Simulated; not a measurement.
Level of theory: DFT PBE, scalar-relativistic, plane waves, PAW. Settings: cutoff 420 eV, Γ-centred meshes spaced at most about 0.3 Å⁻¹, and about 0.25 Å⁻¹ or finer for metals (2π included), Gaussian smearing. No spin polarisation.

All energies are static (0 K, no zero-point motion).

Problem. Order these relaxed structures of Mo₂H₃ by energy, lowest first, with the energy over the lowest of them.
1.

```
CELL_PARAMETERS angstrom
3.02510 0.00000 0.00000
-1.51255 2.61981 0.00000
0.00000 0.00000 4.91700
ATOMIC_POSITIONS crystal
H 0.66667 0.33333 0.38114
H 0.33333 0.66667 0.61886
H 0.00000 0.00000 0.00000
Mo 0.66667 0.33333 0.77471
Mo 0.33333 0.66667 0.22529
```

2.

```
CELL_PARAMETERS angstrom
1.45190 0.83825 6.73813
-1.45190 0.83825 6.73813
0.00000 -1.67651 6.73813
ATOMIC_POSITIONS crystal
H 0.00000 0.00000 0.00000
H 0.22902 0.22902 0.22902
H 0.77098 0.77098 0.77098
Mo 0.38813 0.38813 0.38813
Mo 0.61187 0.61187 0.61187
```

Solution. 1 (0 meV/atom), 2 (124 meV/atom). Forms: cell 1 La2O3 (A sesquioxide) type, P-3m1; cell 2 tetradymite type, R-3m. Counting H atoms around Mo (those within 1.25 times the shortest such distance or 1.15 times the sum of covalent radii): cell 1 has Mo 7; cell 2 has Mo 6. Both come from invented guesses. Shaken at random and relaxed again, cell 1 came back.

No dispersion correction is applied, so the spacing and binding between layers, chains or molecules are poorly described (R-3m), and this can change margins and order among such cells. With hydrogen, zero-point motion can shift such differences by 10 meV/atom or more. Cells without such a test can be saddle points. Some structure types and database cells were kept out of the candidates from the start, so a known form may be missing.
